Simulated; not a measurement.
Input and command of a calculation (plane waves; scalar-relativistic PAW potentials unless the input names others):

```yaml
crystal:
  lattice:
    - [-1.5193901598, 1.5193901598, 11.4199265772]
    - [1.5193901598, -1.5193901598, 11.4199265772]
    - [1.5193901598, 1.5193901598, -11.4199265772]
  atoms:
    - { symbol: Be, position: [0.0, 0.0, 0.0] }
    - { symbol: Be, position: [0.75, 0.25, 0.5] }
    - { symbol: P, position: [0.4528739933, 0.4528739933, 0.0] }
    - { symbol: P, position: [0.2028739933, 0.7028739933, 0.5] }
    - { symbol: P, position: [0.2971260067, 0.7971260067, 0.5] }
    - { symbol: P, position: [0.5471260067, 0.5471260067, 0.0] }
basis:
  ecutwfc: 420
  ecutrho_ratio: 1
kpoints:
  mp_grid: { grid: [18, 18, 18] }
hamiltonian:
  xc: pbe
scf:
  occupations: { method: gaussian, width: 0.1 }
  max_iter: 60
output:
  forces: true
  eigenvalues: true
  stress: true
```

```bash
dft run input.yaml --threads 1 --pin off --max-ram 2560MiB --backend cpu --events-out ev --progress --plain --runs-dir out
```

Abridged log:
```
Basis set: ecut = 420 eV, 2011 PW (Γ), FFT grids on a1+a3, a2+a3, a3, exchange–correlation on 40×40×120 points (8 copies of the dense FFT grid, shifted against one another)
Bands: 18, of which v1, the nominal top of the filled ones, is band 12 counted from 1 (11 counted from 0)
Symmetry: 16 space group operations
k-points: 480 of 5832
SCF iter   1: F=—  HF=-3206.474640 eV  |F-HF|=—  |Δ(HF+E_count)|=         —  Δρ=3.11e-3  dr2=9.82e-3  ethr=1.77e-3  ⟨swp⟩=9.5  Hψ=66839  notcnv=0
SCF iter   2: F=—  HF=-3206.472002 eV  |F-HF|=—  |Δ(HF+E_count)|=   2.64e-3  Δρ=7.88e-4  dr2=7.95e-4  ethr=4.09e-5  ⟨swp⟩=2.3  Hψ=17936  notcnv=0  defer=7
SCF iter   3: F=—  HF=-3206.471711 eV  |F-HF|=—  |Δ(HF+E_count)|=   2.91e-4  Δρ=2.01e-4  dr2=8.85e-5  ethr=3.31e-6  ⟨swp⟩=2.0  Hψ=13553  notcnv=0  defer=7
SCF iter   4: F=—  HF=-3206.471931 eV  |F-HF|=—  |Δ(HF+E_count)|=   2.20e-4  Δρ=6.80e-5  dr2=1.80e-5  ethr=3.69e-7  ⟨swp⟩=2.0  Hψ=13583  notcnv=0  defer=7
SCF iter   5: F=—  HF=-3206.471926 eV  |F-HF|=—  |Δ(HF+E_count)|=   4.78e-6  Δρ=1.39e-5  dr2=2.29e-7  ethr=7.49e-8  ⟨swp⟩=2.0  Hψ=12117  notcnv=0  defer=7
SCF iter   6: F=-3206.471926 eV  HF=-3206.471926 eV  |F-HF|=8.10e-9  |Δ(HF+E_count)|=   1.04e-7  Δρ=3.42e-6  dr2=1.27e-8  ethr=4.17e-10  ⟨swp⟩=9.3  Hψ=49278  notcnv=0
SCF 1 converged in 6 iterations: F = -3206.471926 eV  dr2 = 1.27e-8
SCF converged after 6 iterations
Free energy (F): -3206.471926 eV
Harris-Foulkes:  -3206.471926 eV  (|F-HF|=8.10e-9)
Internal energy: -3206.469167 eV  (E = F + TS)
E sigma→0 (E₀):  -3206.470546 eV
Entropy (-TS):   -0.002759 eV (-0.460 meV/atom)
Fermi energy:    5.756806 eV
--- Forces (eV/Å), atoms counted from 1 ---
  atom   1  Be     0.00000000     0.00000000     0.00000000
  atom   2  Be     0.00000000     0.00000000     0.00000000
  atom   3  P      0.00000000     0.00000000    -0.00599394
  atom   4  P      0.00000000     0.00000000    -0.00599394
  atom   5  P      0.00000000     0.00000000     0.00599394
  atom   6  P      0.00000000     0.00000000     0.00599394
--- Stress (GPa, compression-positive) ---
        0.326775       0.000000       0.000000
        0.000000       0.326775       0.000000
        0.000000       0.000000       0.323438
  P = ⅓ Tr σ = 0.3257 GPa (3.257 kbar)
```

**Question.** What is wrong with this input?

**Answer.** The fault is a density cutoff too low for products of the waves, which reach up to 4 times the waves' cutoff (basis.ecutrho_ratio: not typed → 1, the first being the value of the sound run). Setting it back cures it. The log, from which this was withheld above, says: «Warning: basis.ecutrho_ratio = 1 (ecutrho = 420 eV) is below the records' recommended 1680 eV» «settings of this run that can trade accuracy for cost: basis.ecutrho_ratio < 4. Do not mix this run's numbers with those of runs without the same settings; the input reference describes each key» The run converged all the same, with an energy at zero smearing 4.85 meV/atom below the reference's, pressure 0.33 GPa, largest force 0.006 eV/Å, no gap on the mesh, so convergence alone doesn't show that an input is right. A reference run on usual settings, whose relaxation ended at this geometry, converged, and the end of its own relaxation has pressure 0.00 GPa, largest force 0.001 eV/Å, no gap on the mesh.

Time: 70 s on 1 thread of Arm Neoverse V2, on a shared host, peak memory 1.1 GiB.